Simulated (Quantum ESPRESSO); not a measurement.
TePd in Quantum ESPRESSO: convergence with smearing width

Input of the first run (smearing width 0.5 eV); the others differ in this setting and in those tied to it:

pw.in

```
&CONTROL
  calculation = 'scf'
  prefix = 'pwscf'
  outdir = './tmp'
  pseudo_dir = './pseudo'
  tprnfor = .true.
  tstress = .true.
  disk_io = 'nowf'
/
&SYSTEM
  ibrav = 0
  nat = 2
  ntyp = 2
  ecutwfc = 82
  nbnd = 25
  occupations = 'smearing'
  smearing = 'mv'
  degauss = 0.03674932
/
&ELECTRONS
  conv_thr = 4d-10
  electron_maxstep = 120
  mixing_beta = 0.5
/
ATOMIC_SPECIES
Pd   106.4200 Pd.upf
Te   127.6000 Te.upf
CELL_PARAMETERS angstrom
   0.0000000000    3.3105989600    3.3105989600
   3.3105989600    0.0000000000    3.3105989600
   3.3105989600    3.3105989600    0.0000000000
ATOMIC_POSITIONS crystal
Pd     0.0000000000    0.0000000000    0.0000000000
Te     0.2500000000    0.2500000000    0.2500000000
K_POINTS automatic
7 7 7 0 0 0
```

Potentials or basis: unnamed-code NC SR PBE.

Launch:

```console
$ OMP_NUM_THREADS=1 pw.x -in pw.in > pw.out
```

Measurements of this composition are mostly on another form, of space group No. 194.

Hardware: 1 thread of Arm Neoverse V2, with other jobs on the host.

Task: The values tried are 0.5 eV, 0.3 eV, 0.2 eV, 0.136 eV, 0.1 eV, 0.05 eV, 0.025 eV, 0.01 eV, loosest first. From which on does the energy stay within 1 meV/atom of the tightest run that finished?

Result: From 0.1 eV on.

| smearing width | energy less the tightest run, at zero smearing (meV/atom) | pressure (GPa) | SCF cycles | CPU time (s) | peak memory (GiB) |
| --- | --- | --- | --- | --- | --- |
| 0.5 eV | -0.90 | -9.01 | 12 | 68 | 0.15 |
| 0.3 eV | -0.98 | -9.08 | 13 | 76 | 0.15 |
| 0.2 eV | -1.88 | -9.07 | 13 | 74 | 0.15 |
| 0.136 eV | -1.61 | -9.05 | 15 | 84 | 0.15 |
| 0.1 eV | -0.99 | -9.05 | 14 | 79 | 0.15 |
| 0.05 eV | -0.16 | -9.06 | 15 | 83 | 0.15 |
| 0.025 eV | 0.00 | -9.06 | 17 | 92 | 0.15 |
| 0.01 eV | 0.00 | -9.06 | 17 | 93 | 0.15 |

Against the tightest run, the pressure stays within 0.1 GPa from 0.5 eV on. Narrower smearing needs a denser k mesh, so at a fixed mesh the narrowest width isn't the most accurate. The tightest run that finished is the yardstick and may itself not be fully converged.

Spin-orbit coupling is left out, which matters for the levels of Te.

The version of Quantum ESPRESSO was 7.5.
